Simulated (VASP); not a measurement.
# LiF in VASP: work function with PBE

Aim: the work function of LiF with PBE.

Everything below comes from runs of VASP 6.6.1. Logs are shortened: lines on timing, memory, paths and dates and some standing lists are left out, and cuts for length are marked.

## Step 1: The structure

The cell holds a slab with vacuum, 12 atoms: a = 2.867 Å, b = 2.867 Å, c = 24.135 Å, α = 90.00°, β = 90.00°, γ = 90.00°.

The cell was built by a generator and needn't be a form met in nature.

## Step 2: Work function, PBE

The input, INCAR:

```
  PREC = Accurate
  ENCUT = 520
  EDIFF = 1E-6
  ISMEAR = 0
  SIGMA = 0.03
  LREAL = False
  LASPH = True
  NELM = 100
  ALGO = Normal
  ISIF = 2
  LWAVE = False
  LCHARG = True
  LDIPOL = True
  IDIPOL = 3
  DIPOL = 0.5 0.5 0.500
  GGA = PE
  LVHAR = True
  LVACPOTAV = True
  KPAR = 4
```

The input, KPOINTS:

```
Automatic mesh
0
Gamma
  9 9 1
```

The input, POSCAR:

```
LiF
1.0
    2.8666675000      0.0000000000      0.0000000000
    0.0000000000      2.8666675000      0.0000000000
    0.0000000000      0.0000000000     24.1352000000
Li F
6 6
Direct
    0.0000000000      0.0000000000      0.2900328200
    0.5000000000      0.5000000000      0.3740196900
    0.0000000000      0.0000000000      0.4580065600
    0.5000000000      0.5000000000      0.5419934400
    0.0000000000      0.0000000000      0.6259803100
    0.5000000000      0.5000000000      0.7099671800
    0.5000000000      0.5000000000      0.2900328200
    0.0000000000      0.0000000000      0.3740196900
    0.5000000000      0.5000000000      0.4580065600
    0.0000000000      0.0000000000      0.5419934400
    0.5000000000      0.5000000000      0.6259803100
    0.0000000000      0.0000000000      0.7099671800
```

Potentials or basis: VASP PAW PBE potentials, release 64 (Li_sv, F).

Started as:

```
$ cat potpaw_PBE.64/Li_sv/POTCAR potpaw_PBE.64/F/POTCAR > POTCAR
$ mpirun -np 4 vasp_std > vasp.out
```

OUTCAR:

```text
PREC = Accurate
   ENCUT = 520
   EDIFF = 1E-6
   ISMEAR = 0
   LREAL = False
   LASPH = True
   NELM = 100
   ISIF = 2
   GGA = PE

 ion  position               nearest neighbor table
   1  0.000  0.000  0.290-   8 2.03   7 2.03   7 2.03   7 2.03   7 2.03
   2  0.500  0.500  0.374-   7 2.03   9 2.03   8 2.03   8 2.03   8 2.03   8 2.03
   3  0.000  0.000  0.458-   8 2.03   9 2.03   9 2.03   9 2.03   9 2.03  10 2.03
   4  0.500  0.500  0.542-  11 2.03  10 2.03  10 2.03  10 2.03  10 2.03   9 2.03
   5  0.000  0.000  0.626-  12 2.03  10 2.03  11 2.03  11 2.03  11 2.03  11 2.03
   6  0.500  0.500  0.710-  11 2.03  12 2.03  12 2.03  12 2.03  12 2.03
   7  0.500  0.500  0.290-   2 2.03   1 2.03   1 2.03   1 2.03   1 2.03
   8  0.000  0.000  0.374-   1 2.03   3 2.03   2 2.03   2 2.03   2 2.03   2 2.03
   9  0.500  0.500  0.458-   2 2.03   3 2.03   3 2.03   3 2.03   3 2.03   4 2.03
  10  0.000  0.000  0.542-   5 2.03   4 2.03   4 2.03   4 2.03   4 2.03   3 2.03
  11  0.500  0.500  0.626-   6 2.03   4 2.03   5 2.03   5 2.03   5 2.03   5 2.03
  12  0.000  0.000  0.710-   5 2.03   6 2.03   6 2.03   6 2.03   6 2.03

  LATTYP: Found a simple tetragonal cell.
 ALAT       =     2.8666675000
 C/A-ratio  =     8.4192533665

  Lattice vectors:

 A1 = (   2.8666675000,   0.0000000000,   0.0000000000)
 A2 = (   0.0000000000,   2.8666675000,   0.0000000000)
 A3 = (   0.0000000000,   0.0000000000,  24.1352000000)

Analysis of symmetry for initial positions (statically):
=====================================================================
 Subroutine PRICEL returns:
 Original cell was already a primitive cell.

 Routine SETGRP: Setting up the symmetry group for a
 simple tetragonal supercell.

 Subroutine GETGRP returns: Found 16 space group operations
 (whereof  8 operations were pure point group operations)
 out of a pool of 16 trial point group operations.

The static configuration has the point symmetry C_4v.
 The point group associated with its full space group is D_4h.

Analysis of symmetry for dynamics (positions and initial velocities):
=====================================================================
 Subroutine PRICEL returns:
 Original cell was already a primitive cell.

 Routine SETGRP: Setting up the symmetry group for a
 simple tetragonal supercell.

 Subroutine GETGRP returns: Found 16 space group operations
 (whereof  8 operations were pure point group operations)
 out of a pool of 16 trial point group operations.

The dynamic configuration has the point symmetry C_4v.
 The point group associated with its full space group is D_4h.

 Subroutine INISYM returns: Found 16 space group operations
 (whereof  8 operations are pure point group operations),
 and found     1 'primitive' translations

----------------------------------------------------------------------------------------

                                     Primitive cell

  volume of cell :     198.3378

  direct lattice vectors                    reciprocal lattice vectors
     2.866667500  0.000000000  0.000000000     0.348837108  0.000000000  0.000000000
     0.000000000  2.866667500  0.000000000     0.000000000  0.348837108  0.000000000
     0.000000000  0.000000000 24.135200000     0.000000000  0.000000000  0.041433259

  length of vectors
     2.866667500  2.866667500 24.135200000     0.348837108  0.348837108  0.041433259

  position of ions in fractional coordinates (direct lattice)
     0.000000000  0.000000000  0.290032820
     0.500000000  0.500000000  0.374019690
     0.000000000  0.000000000  0.458006560
     0.500000000  0.500000000  0.541993440
     0.000000000  0.000000000  0.625980310
     0.500000000  0.500000000  0.709967180
     0.500000000  0.500000000  0.290032820
     0.000000000  0.000000000  0.374019690
     0.500000000  0.500000000  0.458006560
     0.000000000  0.000000000  0.541993440
     0.500000000  0.500000000  0.625980310
     0.000000000  0.000000000  0.709967180

  ion indices of the primitive-cell ions
   primitive index   ion index
[... 26 lines left out ...]
     0.000000000  0.000000000  0.041433259     0.000000000  0.000000000  1.000000000

  Length of vectors
     0.038759679  0.038759679  0.041433259

  Shift w.r.t. Gamma in fractional coordinates (k-lattice)
     0.000000000  0.000000000  0.000000000

 Subroutine IBZKPT returns following result:
 ===========================================

 Found     15 irreducible k-points:

 Following reciprocal coordinates:
            Coordinates               Weight
  0.000000  0.000000  0.000000      1.000000
  0.111111  0.000000  0.000000      4.000000
  0.222222  0.000000  0.000000      4.000000
  0.333333  0.000000  0.000000      4.000000
  0.444444  0.000000  0.000000      4.000000
  0.111111  0.111111  0.000000      4.000000
  0.222222  0.111111  0.000000      8.000000
  0.333333  0.111111  0.000000      8.000000
  0.444444  0.111111  0.000000      8.000000
  0.222222  0.222222  0.000000      4.000000
  0.333333  0.222222  0.000000      8.000000
  0.444444  0.222222  0.000000      8.000000
  0.333333  0.333333  0.000000      4.000000
  0.444444  0.333333  0.000000      8.000000
  0.444444  0.444444  0.000000      4.000000
   k-points           NKPTS =     15   k-points in BZ     NKDIM =     15   number of bands    NBANDS=     37
   number of dos      NEDOS =    301   number of ions     NIONS =     12
   total plane-waves  NPLWV = 103680
   dimension x,y,z NGX =    24 NGY =   24 NGZ =  180
   dimension x,y,z NGXF=    48 NGYF=   48 NGZF=  360
   ions per type =               6   6
   NGX,Y,Z   is equivalent  to a cutoff of  13.92, 13.92, 12.40 a.u.
   NGXF,Y,Z  is equivalent  to a cutoff of  27.84, 27.84, 24.80 a.u.
 SYSTEM =  unknown system
   PREC   = accura    normal or accurate (medium, high low for compatibility)
   ISTART =      0    job   : 0-new  1-cont  2-samecut
   ICHARG =      2    charge: 1-file 2-atom 10-const
   ISPIN  =      1    spin polarized calculation?
   LNONCOLLINEAR =      F non collinear calculations
   LSORBIT =      F    spin-orbit coupling
   LASPH  =      T    aspherical Exc in radial PAW
   ENCUT  =  520.0 eV  38.22 Ry    6.18 a.u.   5.33  5.33 44.88*2*pi/ulx,y,z
   NELM   =    100;   NELMIN=  2; NELMDL= -5     # of ELM steps
   EDIFF  = 0.1E-05   stopping-criterion for ELM
   LREAL  =      F    real-space projection
   EDIFFG = 0.1E-04   stopping-criterion for IOM
   NSW    =      0    number of steps for IOM
   IBRION =     -1    ionic relax: 0-MD 1-quasi-New 2-CG
   NFREE  =      0    steps in history (QN), initial steepest desc. (CG)
   ISIF   =      2    stress and relaxation
   ISYM   =      2    0-nonsym 1-usesym 2-fastsym
   POTIM  = 0.5000    time-step for ionic-motion
   TEBEG  =    0.0;   TEEND  =   0.0 temperature during run
   PSTRESS=    0.0 pullay stress
   NELECT =      60.0000    total number of electrons
   NUPDOWN=      -1.0000    fix difference up-down
   EMIN   =  10.00;   EMAX   =-10.00  energy-range for DOS
   EFERMI =   0.00;   METHOD = LEGACY
   ISMEAR =     0;   SIGMA  =   0.03  broadening in eV -4-tet -1-fermi 0-gaus
   EFERMI_NEDOS =   21; number of points for ismear=-14 and -15
   IALGO  =     38    algorithm
   IMIX   =      4    mixing-type and parameters
     AMIX     =   0.40;   BMIX     =  1.00
     AMIX_MAG =   1.60;   BMIX_MAG =  1.00
  volume/ion in A,a.u.               =      16.53       111.54
  Fermi-wavevector in a.u.,A,eV,Ry     =   1.098981  2.076772 16.432553  1.207759
  Thomas-Fermi vector in A             =   2.235367
   LORBIT       =      0    0 simple, 1 ext, 2 COOP (PROOUT), +10 PAW based schemes
   GGA     = PE    functional components
   LHFCALC =     F    Hartree Fock is set to
   AEXX    =    0.0000 exact exchange contribution
   IVDW    =     0    specifies the selected vdW correction
   LEPSILON=     F    determine dielectric tensor
   LRPA    =     F    only Hartree local field effects (RPA)
 non-spin polarized calculation
 Gauss-broadening in eV      SIGMA  =   0.03
  energy-cutoff  :      520.00
  volume of cell :      198.34
 maximum number of plane-waves:      5393
 NGX is ok and might be reduce to    24
   NGX = 11   NGY = 11   NGZ = 89

 number of electron      59.9999972 magnetization

 dipolmoment           0.000000      0.000000      0.000000 electrons x Angstroem

 Free energy of the ion-electron system (eV)
  ---------------------------------------------------
  ext. energy  EPLUGINS =         0.00000000
  ---------------------------------------------------
  free energy    TOTEN  =       -57.52355466 eV

  energy without entropy =      -57.52355466  energy(sigma->0) =      -57.52355466

 E-fermi :  -3.9393     XC(G=0):  -5.4677

 val. band max:       -4.1518561749   @ k =   0.2222   0.0000   0.0000
 cond. band min:       2.2828958037   @ k =   0.0000   0.0000   0.0000
 fundamental gap:      6.4347519786
 Fermi energy:        -3.9392958492

 k-point     1 :       0.0000    0.0000    0.0000
  band No.  band energies     occupation
      1     -45.4706      2.00000
      2     -45.4706      2.00000
      3     -45.0798      2.00000
      4     -45.0547      2.00000
      5     -45.0300      2.00000
      6     -45.0212      2.00000
[... 589 lines left out ...]
     36      10.4117      0.00000
     37      10.4325      0.00000

------------------------ aborting loop because EDIFF is reached ----------------------------------------

  FORCE on cell =-STRESS in cart. coord.  units (eV):
  Direction    XX          YY          ZZ          XY          YZ          ZX
  --------------------------------------------------------------------------------------
  -------------------------------------------------------------------------------------
  Total       -1.3298892     -1.3298892     -0.0044319      0.0000000      0.0000000     -0.0000000
  in kB      -10.7428746    -10.7428746     -0.0358007      0.0000000      0.0000000     -0.0000000
  external PRESSURE =      -7.1738500 kB  Pullay stress =       0.0000000 kB

 VOLUME and BASIS-vectors are now :
 -----------------------------------------------------------------------------
  energy-cutoff  :      520.00
  volume of cell :      198.34
      direct lattice vectors                 reciprocal lattice vectors
     2.866667500  0.000000000  0.000000000     0.348837108  0.000000000  0.000000000
     0.000000000  2.866667500  0.000000000     0.000000000  0.348837108  0.000000000
     0.000000000  0.000000000 24.135200000     0.000000000  0.000000000  0.041433259

 POSITION                                       TOTAL-FORCE (eV/Angst)
 -----------------------------------------------------------------------------------
      0.00000      0.00000      7.00000         0.000000     -0.000000      0.301176
      1.43333      1.43333      9.02704         0.000000     -0.000000     -0.011092
      0.00000      0.00000     11.05408        -0.000000      0.000000     -0.000488
      1.43333      1.43333     13.08112         0.000000     -0.000000      0.000488
      0.00000      0.00000     15.10816         0.000000      0.000000      0.011092
      1.43333      1.43333     17.13520         0.000000     -0.000000     -0.301176
      1.43333      1.43333      7.00000         0.000000      0.000000     -0.316156
      0.00000      0.00000      9.02704        -0.000000     -0.000000     -0.015255
      1.43333      1.43333     11.05408        -0.000000     -0.000000      0.000115
      0.00000      0.00000     13.08112         0.000000      0.000000     -0.000115
      1.43333      1.43333     15.10816         0.000000      0.000000      0.015255
      0.00000      0.00000     17.13520         0.000000     -0.000000      0.316156
 -----------------------------------------------------------------------------------
    total drift:                                0.000000     -0.000000      0.000000

  FREE ENERGIE OF THE ION-ELECTRON SYSTEM (eV)
  ---------------------------------------------------
  free  energy   TOTEN  =       -57.5235546595 eV

  energy  without entropy=      -57.5235546595  energy(sigma->0) =      -57.52355466

 vacuum level on the upper side and lower side of the slab         3.080         3.080
```

It took 72 s on 4 MPI ranks of Intel Xeon Platinum 8488C (Sapphire Rapids), shared host; peak memory 0.35 GiB.

Results:

```yaml
Free_energy: -57.5236 eV
Largest_force: 0.316 eV/Å
Band_gap_on_the_k_mesh: 6.43 eV, indirect (least direct gap 6.44 eV)
Ionisation_potential_of_the_upper_face: 7.23 eV
```

Forces on the atoms (eV/Å):
```
Li   0.000  0.000  0.301
Li   0.000  0.000 -0.011
Li   0.000  0.000  0.000
Li   0.000  0.000  0.000
Li   0.000  0.000  0.011
Li   0.000  0.000 -0.301
F    0.000  0.000 -0.316
F    0.000  0.000 -0.015
F    0.000  0.000  0.000
F    0.000  0.000  0.000
F    0.000  0.000  0.015
F    0.000  0.000  0.316
```

Levels at points of the mesh, in eV from the valence-band top:
```csv
k point,band 27,band 28,band 29,band 30,band 31,band 32,band 33,band 34
"(0.00, 0.00, 0.00)",-0.11,-0.08,-0.01,-0.01,6.43,6.49,7.71,8.82
```

Caveat: the cutoff is under 1.25 times the usual one of these potentials, so pressure, stress and relaxed cells hold a basis-set (Pulay) error. Expect the measured gap to be larger: semilocal functionals such as PBE lack the derivative discontinuity.
